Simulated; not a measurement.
**ThRu2 (MgCu2 type): how the settings move a single-point run**

Aim: see which settings change the result for ThRu2 (MgCu2 type), by how much, and at what cost.

Program: an electronic-structure code. Level of theory: reference: DFT PBE, scalar-relativistic, plane waves, PAW. These are calculated values, not measurements.

## Step 1: The starting structure

It takes space group Fd-3m (No. 227, cubic). Conventional cell: a = 7.652 Å, b = 7.652 Å, c = 7.652 Å, α = 90.00°, β = 90.00°, γ = 90.00°. Th (site symmetry -43m) has 12 Ru at 3.17 Å and 4 Th at 3.31 Å as nearest neighbours. Around Ru (site symmetry -3m) lie 6 Ru at 2.71 Å.

Coordinates:

```cif
data_structure
_symmetry_space_group_name_H-M 'P 1'
_symmetry_Int_Tables_number 1
_cell_length_a 5.4108
_cell_length_b 5.4108
_cell_length_c 5.4108
_cell_angle_alpha 60.000
_cell_angle_beta 60.000
_cell_angle_gamma 60.000
_cell_volume 112.01
loop_
_atom_site_label
_atom_site_type_symbol
_atom_site_fract_x
_atom_site_fract_y
_atom_site_fract_z
_atom_site_occupancy
Th1 Th 0.75000 0.75000 0.75000 1
Th2 Th 0.50000 0.50000 0.50000 1
Ru1 Ru 0.12500 0.12500 0.12500 1
Ru2 Ru 0.62500 0.12500 0.12500 1
Ru3 Ru 0.12500 0.62500 0.12500 1
Ru4 Ru 0.12500 0.12500 0.62500 1
```

## Step 2: The reference run

Input file input.yaml:

```yaml
crystal:
  lattice:
    - [0.0, 3.8260012757, 3.8260012757]
    - [3.8260012757, 0.0, 3.8260012757]
    - [3.8260012757, 3.8260012757, 0.0]
  atoms:
    - { symbol: Th, position: [0.75, 0.75, 0.75] }
    - { symbol: Th, position: [0.5, 0.5, 0.5] }
    - { symbol: Ru, position: [0.125, 0.125, 0.125] }
    - { symbol: Ru, position: [0.625, 0.125, 0.125] }
    - { symbol: Ru, position: [0.125, 0.625, 0.125] }
    - { symbol: Ru, position: [0.125, 0.125, 0.625] }
basis:
  ecutwfc: 420
  ecutrho_ratio: 4
kpoints:
  mp_grid: { grid: [6, 6, 6] }
hamiltonian:
  xc: pbe
scf:
  occupations: { method: gaussian, width: 0.05 }
output:
  forces: true
  stress: true
  eigenvalues: true
```

The run is started by

```bash
dft run input.yaml --threads 8 --pin off --max-ram 12288MiB --backend cpu --events-out ev --progress --plain --runs-dir out
```

From the output:

```text
[...]
Basis set: ecut = 420 eV, 2133 PW (Γ), exchange–correlation on 80×80×80 points (8 copies of the dense FFT grid, shifted against one another)
[...]
k-points: 16 of 216
[...]
SCF iter   1: F=—  HF=-49983.847681 eV  |F-HF|=—  |Δ(HF+E_count)|=         —  Δρ=4.20e-3  dr2=2.78e-2  ethr=1.77e-3  ⟨swp⟩=6.1  Hψ=3038  notcnv=0
preconditioner: auto → Kerker (q_TF=auto, 2.621 Å⁻¹)  [metal: Δε(μ)=0.026 eV  Ē_g=7.173 eV  σ=0.050 eV  W_gap=0.28  n_scr=26 (ndim 8)  ℏωp=25.3 eV  f_vac=0.000  D(μ)=8.76/eV (n_scr^D=112)]
SCF iter   2: F=—  HF=-49983.849944 eV  |F-HF|=—  |Δ(HF+E_count)|=   2.26e-3  Δρ=1.26e-3  dr2=8.48e-4  ethr=3.16e-5  ⟨swp⟩=2.0  Hψ=1173  notcnv=0  defer=2
[...]
SCF iter   5: F=—  HF=-49983.850389 eV  |F-HF|=—  |Δ(HF+E_count)|=   1.60e-6  Δρ=1.38e-5  dr2=9.27e-8  ethr=3.59e-9  ⟨swp⟩=2.2  Hψ=1470  notcnv=0  defer=2
SCF iter   6: F=-49983.850389 eV  HF=-49983.850389 eV  |F-HF|=1.40e-8  |Δ(HF+E_count)|=   5.95e-8  Δρ=3.46e-6  dr2=2.19e-8  ethr=1.05e-10  ⟨swp⟩=8.5  Hψ=3529  notcnv=0
[...]
SCF converged after 6 iterations
Free energy (F): -49983.850389 eV
[...]
E sigma→0 (E₀):  -49983.844765 eV
[...]
Fermi energy:    20.252449 eV
[...]
  P = ⅓ Tr σ = 1.0030 GPa (10.030 kbar)
[...]
```

Run time: 1.4 s. Hardware: 8 threads of Arm Neoverse V2, shared host; peak memory 0.61 GiB.

## Step 3: Changing settings: xc_grid 1, occupations.method tetrahedron, accuracy low, width left to its default

input.yaml: that of step 2 with these lines changed.

```diff
@@ -15,2 +15,3 @@
   ecutrho_ratio: 4
+  xc_grid: 1
 kpoints:
@@ -20,3 +21,3 @@
 scf:
-  occupations: { method: gaussian, width: 0.05 }
+  occupations: { method: tetrahedron }
 output:
@@ -24,2 +25,2 @@
   stress: true
-  eigenvalues: true
+accuracy: low
```

The run is started by

```bash
dft run input.yaml --threads 8 --pin off --max-ram 12288MiB --backend cpu --events-out ev --progress --plain --runs-dir out
```

Log, cut to the lines that bear on the results:

```text
Warning: output.forces, output.stress, relax.cell or npt_langevin: where a Kohn–Sham band that disperses or a degenerate level is filled in part under the method tetrahedron, the forces or the stress that this run publishes need not agree with its energy (scf.occupations.method in the [...]
Warning: RAYON_NUM_THREADS=8 ignored (pool sized by the plan → 8); use --threads N
[...]
Pseudopotentials: kind: paw
Pseudopotential: Th, paw, valence charge 12, recommended cutoff 420 eV (normal), Th.paw
Pseudopotential: Ru, paw, valence charge 16, recommended cutoff 420 eV (normal), Ru.paw
Functional definition: PBE
[...]
Crystal: 6 atoms, lattice volume = 112.012 Å³
Basis set: ecut = 420 eV, 2133 PW (Γ)
Bands: 53, of which v1, the nominal top of the filled ones, is band 44 counted from 1 (43 counted from 0)
Symmetry: 48 space group operations
Space group: Fd-3m (ITA 227), of the structure as read, at distance tolerance 4.8e-5 Å
k-points: 16 of 216
[...]
SCF iter   1: F=—  HF=-49983.836410 eV  |F-HF|=—  |Δ(HF+E_count)|=         —  Δρ=3.85e-3  dr2=2.05e-2  ethr=1.77e-3  ⟨swp⟩=6.5  Hψ=2983  notcnv=0
[...]
SCF iter   7: F=-49983.839359 eV  HF=-49983.839359 eV  |F-HF|=9.23e-9  |Δ(HF+E_count)|=   2.01e-6  Δρ=2.22e-6  dr2=1.10e-8  ethr=1.14e-10  ⟨swp⟩=6.9  Hψ=3009  notcnv=0
[...]
SCF converged after 7 iterations
Stability not checked: this state was not tested for a lower state beside it, because cold or Methfessel-Paxton smearing, or corrected tetrahedra, fill the levels in a way that the test cannot read (fill_not_monotonic; see scf.lower_state_search)
Free energy (F): -49983.839359 eV
[...]
E sigma→0 (E₀):  -49983.839359 eV
Entropy (-TS):   -0.002801 eV (-0.467 meV/atom)
Fermi energy:    20.263418 eV
[...]
--- Forces (eV/Å), atoms counted from 1 ---
  atom   1  Th     0.00000000     0.00000000     0.00000000
  atom   2  Th    -0.00000000     0.00000000    -0.00000000
  atom   3  Ru     0.00000000    -0.00000000    -0.00000000
  atom   4  Ru     0.00000000    -0.00000000     0.00000000
  atom   5  Ru     0.00000000    -0.00000000     0.00000000
  atom   6  Ru     0.00000000    -0.00000000     0.00000000
[...]
--- Stress (GPa, compression-positive) ---
        1.015220       0.000000       0.000000
        0.000000       1.015220       0.000000
       -0.000000       0.000000       1.015220
  P = ⅓ Tr σ = 1.0152 GPa (10.152 kbar)
--- Band table (eV; the first three rows and the last of 16) ---
[...]
```

Run time: 0.97 s. Hardware: 8 threads of Arm Neoverse V2, shared host; peak memory 0.59 GiB.

Changing the numerical grids, smearing and accuracy level moves the energy by +0.9 meV/atom (σ→0 values). Cost: 7 SCF cycles against 6, 0.97 s against 1.4 s.

## Step 4: Variant: mp_grid.grid [5, 5, 5], occupations.method methfessel_paxton, occupations.width 0.3

input.yaml: that of step 2 with these lines changed.

```diff
@@ -16,3 +16,3 @@
 kpoints:
-  mp_grid: { grid: [6, 6, 6] }
+  mp_grid: { grid: [5, 5, 5] }
 hamiltonian:
@@ -20,3 +20,3 @@
 scf:
-  occupations: { method: gaussian, width: 0.05 }
+  occupations: { method: methfessel_paxton, width: 0.3 }
 output:
@@ -24,2 +24 @@
   stress: true
-  eigenvalues: true
```

The run is started by

```bash
dft run input.yaml --threads 8 --pin off --max-ram 12288MiB --backend cpu --events-out ev --progress --plain --runs-dir out
```

Log, cut to the lines that bear on the results:

```text
Warning: RAYON_NUM_THREADS=8 ignored (pool sized by the plan → 8); use --threads N
[...]
[... 4 set-up lines as earlier in the session ...]
[...]
Crystal: 6 atoms, lattice volume = 112.012 Å³
Basis set: ecut = 420 eV, 2133 PW (Γ), exchange–correlation on 80×80×80 points (8 copies of the dense FFT grid, shifted against one another)
Bands: 53, of which v1, the nominal top of the filled ones, is band 44 counted from 1 (43 counted from 0)
[... 2 set-up lines as earlier in the session ...]
k-points: 10 of 125
[...]
SCF iter   1: F=—  HF=-49983.826277 eV  |F-HF|=—  |Δ(HF+E_count)|=         —  Δρ=3.70e-3  dr2=1.97e-2  ethr=1.77e-3  ⟨swp⟩=4.9  Hψ=1785  notcnv=0
[...]
SCF converged after 6 iterations
Stability not checked: this state was not tested for a lower state beside it, because cold or Methfessel-Paxton smearing, or corrected tetrahedra, fill the levels in a way that the test cannot read (fill_not_monotonic; see scf.lower_state_search)
Free energy (F): -49983.829236 eV
[...]
E sigma→0 (E₀):  -49983.824077 eV
Entropy (-TS):   -0.020637 eV (-3.440 meV/atom)
Fermi energy:    20.235863 eV
[...]
--- Forces (eV/Å), atoms counted from 1 ---
  atom   1  Th     0.00000000     0.00000000    -0.00000000
  atom   2  Th    -0.00000000     0.00000000    -0.00000000
  atom   3  Ru     0.00000000    -0.00000000    -0.00000000
  atom   4  Ru     0.00000000     0.00000000    -0.00000000
  atom   5  Ru     0.00000000     0.00000000    -0.00000000
  atom   6  Ru     0.00000000    -0.00000000    -0.00000000
[...]
--- Stress (GPa, compression-positive) ---
        1.143686       0.000000       0.000000
       -0.000000       1.143686      -0.000000
        0.000000      -0.000000       1.143686
  P = ⅓ Tr σ = 1.1437 GPa (11.437 kbar)
```

Wall time 0.72 s (8 threads of Arm Neoverse V2, shared host); peak memory 0.57 GiB.

Changing the k-point mesh and smearing moves the energy by +3.4 meV/atom (σ→0 values). Cost: the same number of cycles, 0.72 s against 1.4 s. These settings are too coarse to quote as the system's properties.

## Step 5: Comparison

```tsv
run	ending	energy change	pressure (GPa)	gap (eV)	force (eV/Å)	cycles	time
reference	converged	0	1.0	0.00	0.00	6	1.4 s
1: xc_grid 1, occupations.method tetrahedron, accuracy low, width left to its default	converged	+0.9 meV/atom (σ→0)	1.0	0.00	0.00	7	0.97 s
2: mp_grid.grid [5, 5, 5], occupations.method methfessel_paxton, occupations.width 0.3	converged	+3.4 meV/atom (σ→0)	1.1	0.00	0.00	6	0.72 s
```

Residual by cycle in the longest SCF loop of each run; runs are numbered as in the table. The quantity is the density residual dr2, in eV.

```tsv
cycle	reference	run 1	run 2
1	0.0278	0.0205	0.0197
2	8.5e-4	0.00536	7.4e-4
3	1.8e-4	3.3e-4	1.5e-4
4	3.2e-6	1.0e-4	2.0e-6
5	9.3e-8	1.6e-6	8.8e-8
6	2.2e-8	1.4e-7	4.5e-9
7	-	1.1e-8	-
```

**Reading.** Among the runs that keep the physical model, «mp_grid.grid [5, 5, 5], occupations.method methfessel_paxton, occupations.width 0.3» moves the energy most (+3.4 meV/atom) and «xc_grid 1, occupations.method tetrahedron, accuracy low, width left to its default» least (+0.9 meV/atom).
